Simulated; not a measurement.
## Trial structures of Sb3S2: starts and ends

Theory: DFT PBE, scalar-relativistic, plane waves, PAW. Settings: cutoff 420 eV, Γ-centred meshes spaced at most about 0.3 Å⁻¹, and about 0.25 Å⁻¹ or finer for metals (2π included), Gaussian smearing. No spin polarisation in the final relaxations.

Each guess was relaxed in cell and atoms at zero pressure, within the symmetry of its start. Temperature and zero-point effects are left out. Coordination counts S atoms around Sb (those within 1.25 times the shortest such distance or 1.15 times the sum of covalent radii, 1.27 where that leaves under three; a plus sign parts nearer from farther groups; the shortest distance is added where it exceeds 1.18 times the sum of covalent radii; a slash parts the counts of unlike sites).

```
guess    made from  start group  V start (Å³/atom)  end group  V end (Å³/atom)         coordination at the end  gap on mesh (eV)  E over the lowest end (meV/atom)
    1  random cell          R3m               33.4        R3m             34.0                          Sb 2+1                 0                               157
    2  random cell         R-3m               30.3          ?                ?                               ?                 ?                                 ?
    3  random cell       P4/mmm               28.6     P4/mmm             31.7  Sb 4 from 3.2 Å/8+8 from 4.3 Å                 0                               310
    4  random cell        Pm-3m               29.3      Pm-3m             28.2                            Sb 2                 0                               692
    5   Rh2S3 type         R-3c               22.9       R-3m             28.3                            Sb 2                 0                                 0
    6   P2Rh3 type        P-4m2               23.7      P-4m2             24.3               Sb 4/4 from 2.9 Å                 0                                99
```

Guess 2 as it starts:

```cif
data_structure
_symmetry_space_group_name_H-M 'R-3m:H'
_symmetry_Int_Tables_number 166
_cell_length_a 6.6327
_cell_length_b 6.6327
_cell_length_c 11.9316
_cell_angle_alpha 90.000
_cell_angle_beta 90.000
_cell_angle_gamma 120.000
_cell_volume 454.58
loop_
_atom_site_label
_atom_site_type_symbol
_atom_site_symmetry_multiplicity
_atom_site_Wyckoff_symbol
_atom_site_fract_x
_atom_site_fract_y
_atom_site_fract_z
_atom_site_occupancy
Sb1 Sb 9 e 0.16667 0.33333 0.33333 1
S1 S 6 c 0.33333 0.66667 0.74290 1
```

Q: Predict the end of this guess and its energy over the lowest end.

A: It ends in space group R-3m (No. 166), with a = 6.161 Å, c = 12.255 Å, 26.9 Å³/atom and no gap; its coordination is Sb 2. It lies 159 meV/atom over the lowest end, within the noise of guess 1 and below guess 3. Counting S atoms around Sb, this end and the lowest (guess 5) both have Sb 2.

```
Sb S
1.0
     3.08070    1.77864    4.08504
    -3.08070    1.77864    4.08504
     0.00000   -3.55728    4.08504
Sb S
3 2
Direct
  0.50000 0.50000 0.00000
  0.00000 0.50000 0.50000
  0.50000 0.00000 0.50000
  0.16133 0.16133 0.16133
  0.83867 0.83867 0.83867
```

The zero of energy is the elements' standard structures at the same level; no fitted shifts are applied.

Q: Is the lowest end bound against the elements?

A: No: its formation energy is +0.10 eV/atom. It can't be a ground state, since the elements alone are lower.

For metals, differences of a few meV/atom aren't resolved. No dispersion correction is applied, so the spacing and binding between layers, chains or molecules are poorly described (R3m, R-3m at 26.9 Å³/atom), and this can change margins and order among such cells. These runs have no spin–orbit coupling, which can matter for Sb. In R-3m at 28.3 Å³/atom, P-4m2, R3m, R-3m at 26.9 Å³/atom, P4/mmm and others an odd number of electrons in the primitive cell allows no gap without spin; a larger cell or a magnetic state could open one. A magnetic state wasn't ruled out in cells without spin, among them Pm-3m. The reference form of S is held partly by dispersion forces, which this level lacks. Cells relaxed within their symmetry can be saddle points. A lower structure may well exist outside this small set. Some structure types and database cells were kept out of the candidates from the start, so a known form may be missing.

Timing: 6 of the runs behind this (PBE cell relaxation; inputs of 5 atoms) took 47 s to 6.2 min of wall time each (median 3.9 min), on one thread of Arm Neoverse V2. Launch command: `dft run input.yaml --threads 1 --pin off --max-ram 2560MiB --backend cpu --events-out ev --progress --plain --runs-dir out`. The hosts were shared, and the program was a development build.
